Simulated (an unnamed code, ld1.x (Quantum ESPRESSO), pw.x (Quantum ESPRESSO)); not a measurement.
## P (Z = 15): does the RRKJ potential hold in the solid?

```
Element                 : P (Z = 15)
Generator               : ld1.x (Quantum ESPRESSO) 7.5
Type                    : norm-conserving RRKJ (Kleinman–Bylander form)
Functional              : PBE
Relativity              : scalar-relativistic
Frozen core             : [Ne]
Valence charge          : 5
Reference configuration : 3s2 3p3
Partial waves           : 3p (bound): rc 1.40 bohr; 3d channel at 0.35 Ry: rc 1.45 bohr; 3s (bound): rc 1.25 bohr
Local potential         : the s channel
Core correction         : a·sin(br)/r model core, default radius (core density twice the valence density)
rho0                    : 0.02
```

Atomic tests: cutoffs needed: 45 Ry and 100 Ry (the cutoffs (Ry, on a coarse ladder) from which the occupation-weighted sum of valence levels, in a spherical-Bessel basis at the reference potential, stays within 10 and 1 mRy of its value at 400 Ry); ghost test: no extra level below or beside the all-electron valence levels (p, d, s, f tested) (spherical-Bessel basis up to 400 Ry, 20 bohr box); largest excitation error: +181 meV (all-electron minus pseudo) for 3s1 3p0, out of 7 test configurations.

Crystal test: fcc P in pw.x 7.5, no spin, 14³ k-points, Fermi–Dirac smearing 0.01 Ry, cutoffs 120/480 Ry. The reference is all-electron LAPW (unnamed code) with the same functional, mesh and smearing; V0 and B0 come from Birch–Murnaghan fits to the pressures at five volumes. Errors are pseudo minus all-electron; Δ is the rms difference of the E(V) curves that follow from these fits, minima aligned, over ±6 % about the mean V0. Mesh and smearing are coarse, so the numbers serve the comparison and aren't converged zero-temperature values; the lattice is a test structure that the element need not adopt.

All-electron: a0 = 3.878 Å (V0 = 14.58 Å³/atom), B0 = 88.9 GPa.

Q: How far does the potential miss the all-electron equation of state?

A: mean pressure error (GPa): -0.33; a0 (Å): 3.873; a0 error (%): -0.13; B0 error (%): +0.8; Δ (meV/atom): 1.1.

```tsv
V (Å³/atom)	P all-electron (GPa)	P pseudo (GPa)
14.029	3.66	3.30
14.398	1.11	0.76
14.767	-1.13	-1.46
15.136	-3.12	-3.43
15.505	-4.89	-5.19
```

Q: At the middle volume, how do free energy and pressure move when the wave cutoff is lowered (ecutrho kept at four times it)?

A:

```json
{"cutoff (Ry)": "54", "shift of F (meV/atom)": "+58.2", "shift of P (GPa)": "-0.50"}
{"cutoff (Ry)": "72", "shift of F (meV/atom)": "+41.8", "shift of P (GPa)": "-0.54"}
{"cutoff (Ry)": "96", "shift of F (meV/atom)": "+4.8", "shift of P (GPa)": "-0.38"}
```

The run at the middle volume (104 k-points, 5 iterations) took about 22 s on one core of a shared host (Neoverse-V1, 32 threads, 247 GiB, load 14).
